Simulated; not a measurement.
# Structure optimisation: chromium, dhcp

Computed with DFT, RPBE, plane waves (420 eV) with PAW, scalar-relativistic. The PAW files were generated under PBE, with cores re-solved for the functional.

k-point mesh 14×14×4, Fermi-Dirac smearing 0.05 eV, starting moments 1.50 ×4 μB. Cell and atoms relax.

Starting structure:

```yaml
crystal:
  lattice:
    - [2.569259227, 0.0, 0.0]
    - [-1.2846296135, 2.2250437595, 0.0]
    - [0.0, 0.0, 8.3912006354]
  atoms:
    - { symbol: Cr, position: [0.0, 0.0, 0.0], spin: 1.5 }
    - { symbol: Cr, position: [0.0, 0.0, 0.5], spin: 1.5 }
    - { symbol: Cr, position: [0.3333333333, 0.6666666667, 0.25], spin: 1.5 }
    - { symbol: Cr, position: [0.6666666667, 0.3333333333, 0.75], spin: 1.5 }
hamiltonian:
  xc: rpbe
  pseudopotentials:
    kind: paw
    paw:
      Cr: "pseudopotentials/Cr.paw"
basis:
  ecutwfc: 420
  fft_grid_basis: typed
kpoints:
  mp_grid: { grid: [14, 14, 4], shift: [0, 0, 0] }
magnetization:
  spin_polarized: true
scf:
  occupations: { method: fermi_dirac, width: 0.05 }
relax:
  max_steps: 60
  f_tol: 0.01
  cell: {}
```

Question: What cell does the relaxation end in?

Answer: P6_3/mmc with a = 2.514 Å, c = 8.879 Å (c/a = 3.531); 12.15 Å³ per atom against 11.99 at the start (1.4 %).

Question: How much energy does the relaxation gain?

Answer: 25.9 meV per atom.

Question: Which magnetic state does it end in?

Answer: non-magnetic.

Cost: the RPBE relaxation behind this (4 atoms in its input) took 72 s on 2 threads (processor not recorded). The program was a development build.
